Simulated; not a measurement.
Which of these structures of HfTe2 lies lowest?

Method: DFT, PBE, all-electron LAPW, scalar-relativistic.

Each cell is taken as listed (from a database or a relaxation; residual pressures are under 0.6 GPa and forces under 0.08 eV/Å), on meshes of about 0.2 Å⁻¹ spacing; energies are extrapolated to zero smearing, with no zero-point or thermal terms. Other structures, the observed one among them, may be missing from this set and lie lower. No run is spin-polarised.

No spin–orbit coupling, which matters for the heavy atoms here.

Q: Order the structures by energy per atom, lowest first, and give the differences.
A.
```
Hf Te
1.0
     0.00000    3.54693    3.54693
     3.54693    0.00000    3.54693
     3.54693    3.54693    0.00000
Hf Te
1 2
Direct
  0.00000 0.00000 0.00000
  0.25000 0.25000 0.25000
  0.75000 0.75000 0.75000
```
(fluorite type, relaxed by us; 9×9×9 mesh on the primitive cell, smearing 0.08 eV, P = 0.0 GPa)
B.
```
Hf Te
1.0
     3.98069    0.00000    0.00000
    -1.99035    3.44738    0.00000
     0.00000    0.00000    7.17805
Hf Te
1 2
Direct
  0.00000 0.00000 0.00000
  0.33333 0.66667 0.24647
  0.66667 0.33333 0.75353
```
(CdI2 type, relaxed by us; 10×10×6 mesh on the primitive cell, smearing 0.03 eV, P = 0.0 GPa)

A: B (0 meV/atom), A (404 meV/atom).

Cost: of two timed runs behind this (inputs of 3 atoms), the shorter needed 91 s of wall time and the longer 2.1 min, on one thread of AMD EPYC 7R43 (Zen 3), where recorded. Launch command of the longer: `dft run input.yaml --threads 1 --pin off --max-ram 3072MiB --backend cpu --events-out ev --progress --plain --runs-dir out`. Some hosts were shared with other jobs. The program was a development build.
